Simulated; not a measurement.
Level of theory: DFT PBE, scalar-relativistic, plane waves, PAW. Settings: cutoff 420 eV, Γ-centred meshes spaced at most about 0.3 Å⁻¹, and about 0.25 Å⁻¹ or finer for metals (2π included), Gaussian smearing. No spin polarisation.

All energies are static (0 K, no zero-point motion).

Two relaxed structures of Mo5Ru:

A.

```
Mo Ru
1.0
     2.76343    0.00000    0.00000
    -1.38172    2.39320    0.00000
     0.00000    0.00000   14.21033
Mo Ru
5 1
Direct
  0.00000 0.00000 0.82812
  0.00000 0.00000 0.17188
  0.33333 0.66667 0.00000
  0.33333 0.66667 0.34447
  0.33333 0.66667 0.65553
  0.00000 0.00000 0.50000
```

B.

```
Mo Ru
1.0
     2.69361    0.00000    0.00000
     0.00000    2.69361    0.00000
     0.00000    0.00000   13.00800
Mo Ru
5 1
Cartesian
  0.0000 0.0000 8.4427
  1.3468 1.3468 10.7164
  0.0000 0.0000 0.0000
  1.3468 1.3468 2.2916
  0.0000 0.0000 4.5653
  1.3468 1.3468 6.5040
```

Task: Which is lower in energy, and by how much?

Result: B is lower, by 72 meV/atom. A has Mo and Ru ordered on hcp sites, space group P-6m2 (No. 187), 15.7 Å³/atom and no gap on its mesh; B has Mo and Ru ordered on fcc sites, space group P4/mmm (No. 123), 15.7 Å³/atom and no gap. Counting all near atoms (those within 1.25 times the shortest distance at each site; a plus sign parts nearer from farther groups; a slash parts the counts of unlike sites), A has Mo 12, Ru 12 and B has Mo 12/4+8, Ru 12. Even the lower one lies +0.24 eV/atom against the reference forms of the elements (uncorrected), so neither is stable at this level. In A, around Mo on a site of symmetry 3m lie 12 Mo at 2.76–2.93 Å; Mo on a site of symmetry -6m2 is surrounded by 12 Mo at 2.76–2.92 Å; around Ru lie 6 Mo at 2.73 Å and 6 Ru at 2.76 Å; 1 more site not described. In B, Mo on a site of symmetry 4mm is surrounded by 4 Mo at 2.69 Å, 4 Ru at 2.72 Å and 4 Mo at 2.97 Å; around Mo on a second site of symmetry 4mm lie 4 Mo at 2.69 Å and 8 Mo at 2.97–2.98 Å; Ru is surrounded by 4 Ru at 2.69 Å and 8 Mo at 2.72 Å; 1 more site not described. Both come from invented guesses.

Cells relaxed within their symmetry can be saddle points.
